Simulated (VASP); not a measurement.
# SrO in VASP: relaxation of the atoms with PBE

Aim: the relaxation of the atoms of SrO with PBE.

Everything below comes from runs of VASP 6.6.1. Logs are shortened: lines on timing, memory, paths and dates and some standing lists are left out, and cuts for length are marked.

## Step 1: Starting point

The cell holds a slab with vacuum, 8 atoms: a = 3.627 Å, b = 3.627 Å, c = 21.695 Å, α = 90.00°, β = 90.00°, γ = 90.00°.

The cell was built by a generator and needn't be a form met in nature.

## Step 2: Relaxation of the atoms, PBE

Contents of INCAR:

```
SYSTEM = SrO
ALGO     = Fast           ! electronic algorithm
DIPOL    = 0.5 0.5 0.500
EDIFF    = 1E-6           ! SCF threshold, eV
EDIFFG   = -0.01          ! ionic threshold
ENCUT    = 520            ! plane-wave cutoff, eV
GGA      = PE             ! functional
IBRION   = 2              ! ionic algorithm
IDIPOL   = 3            
ISIF     = 2              ! what is computed and relaxed
ISMEAR   = 0              ! smearing method
KPAR     = 2            
LASPH    = .TRUE.         ! aspherical terms in the spheres
LCHARG   = .FALSE.        ! write CHGCAR
LDIPOL   = .TRUE.       
LREAL    = .FALSE.        ! projectors in reciprocal space
LWAVE    = .FALSE.        ! write WAVECAR
NELM     = 120            ! most SCF steps
NSW      = 90             ! ionic steps
PREC     = Accurate       ! precision mode
SIGMA    = 0.03           ! smearing width, eV
```

Contents of KPOINTS:

```
k-points
0
G
  7 7 1
  0 0 0
```

Contents of POSCAR:

```
SrO
1.0
    3.6274578000      0.0000000000      0.0000000000
    0.0000000000      3.6274578000      0.0000000000
    0.0000000000      0.0000000000     21.6950000000
Sr O
4 4
Direct
    0.0000000000      0.0000000000      0.3226549900
    0.5000000000      0.5000000000      0.4408850000
    1.0000000000      1.0000000000      0.5591150000
    0.5000000000      0.5000000000      0.6773450100
    0.5000000000      0.5000000000      0.3226549900
    0.0000000000      1.0000000000      0.4408850000
    0.5000000000      0.5000000000      0.5591150000
    0.0000000000      1.0000000000      0.6773450100
```

Potentials or basis: VASP PAW PBE potentials, release 64 (Sr_sv, O).

Started as:

```
cat potpaw_PBE.64/Sr_sv/POTCAR potpaw_PBE.64/O/POTCAR > POTCAR
mpirun -np 2 vasp_std > vasp.out
```

OUTCAR:

```text
SYSTEM = SrO
   EDIFF = 1E-6
   EDIFFG = -0.01
   ENCUT = 520
   GGA = PE
   IBRION = 2
   ISIF = 2
   ISMEAR = 0
   LASPH = .TRUE.
   LREAL = .FALSE.
   NELM = 120
   NSW = 90
   PREC = Accurate

 ion  position               nearest neighbor table
   1  0.000  0.000  0.323-   5 2.57   5 2.57   5 2.57   5 2.57   6 2.57   2 3.63   2 3.63   2 3.63
                             2 3.63   3 5.13
   2  0.500  0.500  0.441-   7 2.56   6 2.57   6 2.57   6 2.57   6 2.57   5 2.57   3 3.63   3 3.63
                             3 3.63   3 3.63   1 3.63   1 3.63   1 3.63   1 3.63   4 5.13
   3  0.000  0.000  0.559-   6 2.56   7 2.57   7 2.57   7 2.57   7 2.57   8 2.57   2 3.63   2 3.63
                             2 3.63   2 3.63   4 3.63   4 3.63   4 3.63   4 3.63   1 5.13
   4  0.500  0.500  0.677-   8 2.57   8 2.57   8 2.57   8 2.57   7 2.57   3 3.63   3 3.63   3 3.63
                             3 3.63   2 5.13
   5  0.500  0.500  0.323-   1 2.57   1 2.57   1 2.57   1 2.57   2 2.57
   6  0.000  0.000  0.441-   3 2.56   2 2.57   2 2.57   2 2.57   2 2.57   1 2.57
   7  0.500  0.500  0.559-   2 2.56   3 2.57   3 2.57   3 2.57   3 2.57   4 2.57
   8  0.000  0.000  0.677-   4 2.57   4 2.57   4 2.57   4 2.57   3 2.57

  LATTYP: Found a simple tetragonal cell.
 ALAT       =     3.6274578000
 C/A-ratio  =     5.9807725399

  Lattice vectors:

 A1 = (   3.6274578000,   0.0000000000,   0.0000000000)
 A2 = (   0.0000000000,   3.6274578000,   0.0000000000)
 A3 = (   0.0000000000,   0.0000000000,  21.6950000000)

Analysis of symmetry for initial positions (statically):
=====================================================================
 Subroutine PRICEL returns:
 Original cell was already a primitive cell.

 Routine SETGRP: Setting up the symmetry group for a
 simple tetragonal supercell.

 Subroutine GETGRP returns: Found 16 space group operations
 (whereof  8 operations were pure point group operations)
 out of a pool of 16 trial point group operations.

The static configuration has the point symmetry C_4v.
 The point group associated with its full space group is D_4h.

Analysis of symmetry for dynamics (positions and initial velocities):
=====================================================================
 Subroutine PRICEL returns:
 Original cell was already a primitive cell.

 Routine SETGRP: Setting up the symmetry group for a
 simple tetragonal supercell.

 Subroutine GETGRP returns: Found 16 space group operations
 (whereof  8 operations were pure point group operations)
 out of a pool of 16 trial point group operations.

The dynamic configuration has the point symmetry C_4v.
 The point group associated with its full space group is D_4h.

 Subroutine INISYM returns: Found 16 space group operations
 (whereof  8 operations are pure point group operations),
 and found     1 'primitive' translations

----------------------------------------------------------------------------------------

                                     Primitive cell

  volume of cell :     285.4726

  direct lattice vectors                    reciprocal lattice vectors
     3.627457800  0.000000000  0.000000000     0.275675157  0.000000000  0.000000000
     0.000000000  3.627457800  0.000000000     0.000000000  0.275675157  0.000000000
     0.000000000  0.000000000 21.695000000     0.000000000  0.000000000  0.046093570

  length of vectors
     3.627457800  3.627457800 21.695000000     0.275675157  0.275675157  0.046093570

  position of ions in fractional coordinates (direct lattice)
     0.000000000  0.000000000  0.322654990
     0.500000000  0.500000000  0.440885000
     0.000000000  0.000000000  0.559115000
     0.500000000  0.500000000  0.677345010
     0.500000000  0.500000000  0.322654990
     0.000000000  0.000000000  0.440885000
     0.500000000  0.500000000  0.559115000
     0.000000000  0.000000000  0.677345010

  ion indices of the primitive-cell ions
   primitive index   ion index
                 1           1
[... 59 lines left out ...]
   LNONCOLLINEAR =      F non collinear calculations
   LSORBIT =      F    spin-orbit coupling
   LASPH  =      T    aspherical Exc in radial PAW
   ENCUT  =  520.0 eV  38.22 Ry    6.18 a.u.   6.74  6.74 40.34*2*pi/ulx,y,z
   NELM   =    120;   NELMIN=  2; NELMDL= -5     # of ELM steps
   EDIFF  = 0.1E-05   stopping-criterion for ELM
   LREAL  =      F    real-space projection
   EDIFFG = -.1E-01   stopping-criterion for IOM
   NSW    =     90    number of steps for IOM
   IBRION =      2    ionic relax: 0-MD 1-quasi-New 2-CG
   NFREE  =      1    steps in history (QN), initial steepest desc. (CG)
   ISIF   =      2    stress and relaxation
   ISYM   =      2    0-nonsym 1-usesym 2-fastsym
   POTIM  = 0.5000    time-step for ionic-motion
   TEBEG  =    0.0;   TEEND  =   0.0 temperature during run
   PSTRESS=    0.0 pullay stress
   NELECT =      64.0000    total number of electrons
   NUPDOWN=      -1.0000    fix difference up-down
   EMIN   =  10.00;   EMAX   =-10.00  energy-range for DOS
   EFERMI =   0.00;   METHOD = LEGACY
   ISMEAR =     0;   SIGMA  =   0.03  broadening in eV -4-tet -1-fermi 0-gaus
   EFERMI_NEDOS =   21; number of points for ismear=-14 and -15
   IALGO  =     68    algorithm
   IMIX   =      4    mixing-type and parameters
     AMIX     =   0.40;   BMIX     =  1.00
     AMIX_MAG =   1.60;   BMIX_MAG =  1.00
  volume/ion in A,a.u.               =      35.68       240.81
  Fermi-wavevector in a.u.,A,eV,Ry     =   0.994520  1.879370 13.457105  0.989069
  Thomas-Fermi vector in A             =   2.126476
   LORBIT       =      0    0 simple, 1 ext, 2 COOP (PROOUT), +10 PAW based schemes
   GGA     = PE    functional components
   LHFCALC =     F    Hartree Fock is set to
   AEXX    =    0.0000 exact exchange contribution
   IVDW    =     0    specifies the selected vdW correction
   LEPSILON=     F    determine dielectric tensor
   LRPA    =     F    only Hartree local field effects (RPA)
 conjugate gradient relaxation of ions
 non-spin polarized calculation
 RMM-DIIS sequential band-by-band and
 Gauss-broadening in eV      SIGMA  =   0.03
  energy-cutoff  :      520.00
  volume of cell :      285.47
 maximum number of plane-waves:      7753
 NGX is ok and might be reduce to    28
   NGX = 13   NGY = 13   NGZ = 81

--------------------------------------- Ionic step        1  -------------------------------------------

 number of electron      64.0000018 magnetization

 Free energy of the ion-electron system (eV)
  ---------------------------------------------------
  ext. energy  EPLUGINS =         0.00000000
  ---------------------------------------------------
  free energy    TOTEN  =       -47.36773863 eV

  energy without entropy =      -47.36773863  energy(sigma->0) =      -47.36773863

------------------------ aborting loop because EDIFF is reached ----------------------------------------

  FORCE on cell =-STRESS in cart. coord.  units (eV):
  Direction    XX          YY          ZZ          XY          YZ          ZX
  --------------------------------------------------------------------------------------
  -------------------------------------------------------------------------------------
  Total        0.3310321      0.3310321      0.9745906      0.0000000     -0.0000000     -0.0000000
  in kB        1.8578739      1.8578739      5.4697619      0.0000000     -0.0000000     -0.0000000
  external PRESSURE =       3.0618366 kB  Pullay stress =       0.0000000 kB
[... 107 lines left out ...]
  FREE ENERGIE OF THE ION-ELECTRON SYSTEM (eV)
  ---------------------------------------------------
  free  energy   TOTEN  =       -47.3960125835 eV

  energy  without entropy=      -47.3960125835  energy(sigma->0) =      -47.39601258

[... ionic steps 4 to 10 ...]

--------------------------------------- Ionic step       11  -------------------------------------------

 number of electron      64.0000018 magnetization

------------------------ aborting loop because EDIFF is reached ----------------------------------------
[... 37 lines left out ...]
--------------------------------------- Ionic step       12  -------------------------------------------

 number of electron      64.0000019 magnetization

 dipolmoment           0.000000      0.000000      0.000000 electrons x Angstroem

------------------------ aborting loop because EDIFF is reached ----------------------------------------

  FORCE on cell =-STRESS in cart. coord.  units (eV):
  Direction    XX          YY          ZZ          XY          YZ          ZX
  --------------------------------------------------------------------------------------
  -------------------------------------------------------------------------------------
  Total       -0.0289941     -0.0289941     -0.1280358      0.0000000      0.0000000     -0.0000000
  in kB       -0.1627257     -0.1627257     -0.7185841      0.0000000      0.0000000     -0.0000000
  external PRESSURE =      -0.3480118 kB  Pullay stress =       0.0000000 kB
[... 29 lines left out ...]
--------------------------------------- Ionic step       13  -------------------------------------------

 number of electron      64.0000019 magnetization

 dipolmoment           0.000000      0.000000     -0.000000 electrons x Angstroem

 Free energy of the ion-electron system (eV)
  ---------------------------------------------------
  ext. energy  EPLUGINS =         0.00000000
  ---------------------------------------------------
  free energy    TOTEN  =       -47.40575957 eV

  energy without entropy =      -47.40575957  energy(sigma->0) =      -47.40575957

 E-fermi :  -0.7510     XC(G=0):  -5.4193

 val. band max:       -0.9450098915   @ k =   0.0000   0.0000   0.0000
 cond. band min:       1.3849609097   @ k =   0.0000   0.0000   0.0000
 fundamental gap:      2.3299708012
 Fermi energy:        -0.7509943735

 k-point     1 :       0.0000    0.0000    0.0000
  band No.  band energies     occupation
      1     -33.8435      2.00000
      2     -33.8427      2.00000
      3     -33.4396      2.00000
      4     -33.3625      2.00000
      5     -16.9014      2.00000
      6     -16.7258      2.00000
[... 399 lines left out ...]
     37       4.7865      0.00000
     38       5.1011      0.00000

------------------------ aborting loop because EDIFF is reached ----------------------------------------

 vacuum level on the upper side and lower side of the slab       (xc-potential included)        -0.010        -0.010

  FORCE on cell =-STRESS in cart. coord.  units (eV):
  Direction    XX          YY          ZZ          XY          YZ          ZX
  --------------------------------------------------------------------------------------
  -------------------------------------------------------------------------------------
  Total       -0.0296849     -0.0296849     -0.1198128      0.0000000      0.0000000     -0.0000000
  in kB       -0.1666028     -0.1666028     -0.6724337      0.0000000      0.0000000     -0.0000000
  external PRESSURE =      -0.3352131 kB  Pullay stress =       0.0000000 kB
[... 23 lines left out ...]
  FREE ENERGIE OF THE ION-ELECTRON SYSTEM (eV)
  ---------------------------------------------------
  free  energy   TOTEN  =       -47.4057595661 eV

  energy  without entropy=      -47.4057595661  energy(sigma->0) =      -47.40575957

 reached required accuracy - stopping structural energy minimisation

 vacuum level on the upper side and lower side of the slab         2.525         2.525
```

It took 26 min on 2 MPI ranks of Intel Xeon Platinum 8175M at 2.50GHz (Skylake/Cascade Lake), shared host; peak memory 0.41 GiB.

What came out:

```
Free energy                  : -47.4058 eV
Energy gained by relaxing    : 4.8 meV/atom
Ionic steps                  : 13
Largest force after relaxing : 0.004 eV/Å
Band gap on the k mesh       : 2.33 eV, direct
```

Forces on the atoms (eV/Å):
```
Sr   0.000  0.000  0.002
Sr   0.000  0.000 -0.001
Sr   0.000  0.000  0.001
Sr   0.000  0.000 -0.002
O    0.000  0.000  0.001
O    0.000  0.000  0.004
O    0.000  0.000 -0.004
O    0.000  0.000 -0.001
```

The path:
```tsv
step	energy change (eV)	largest force (eV/Å)	pressure (GPa)
1	0.0000	0.3221	0.31
2	-0.0192	0.2094	0.24
3	-0.0283	0.2153	0.17
4	-0.0335	0.1061	0.15
5	-0.0351	0.0962	0.14
6	-0.0363	0.0399	0.14
7	-0.0366	0.0479	0.14
8	-0.0372	0.0372	0.10
9	-0.0380	0.0129	0.00
10	-0.0380	0.0112	-0.03
11	-0.0380	0.0111	-0.03
12	-0.0380	0.0124	-0.03
13	-0.0380	0.0039	-0.03
```

Final structure:
```yaml
crystal:
  lattice:
    - [3.62746, 0.00000, 0.00000]
    - [0.00000, 3.62746, 0.00000]
    - [0.00000, 0.00000, 21.69500]
  atoms:
    - { symbol: Sr, position: [0.00000, 0.00000, 0.31985] }
    - { symbol: Sr, position: [0.50000, 0.50000, 0.43931] }
    - { symbol: Sr, position: [0.00000, 0.00000, 0.56069] }
    - { symbol: Sr, position: [0.50000, 0.50000, 0.68015] }
    - { symbol: O, position: [0.50000, 0.50000, 0.32287] }
    - { symbol: O, position: [0.00000, 0.00000, 0.43770] }
    - { symbol: O, position: [0.50000, 0.50000, 0.56230] }
    - { symbol: O, position: [0.00000, 0.00000, 0.67713] }
```

PBE gaps usually lie below the measured ones, often by a third to a half.
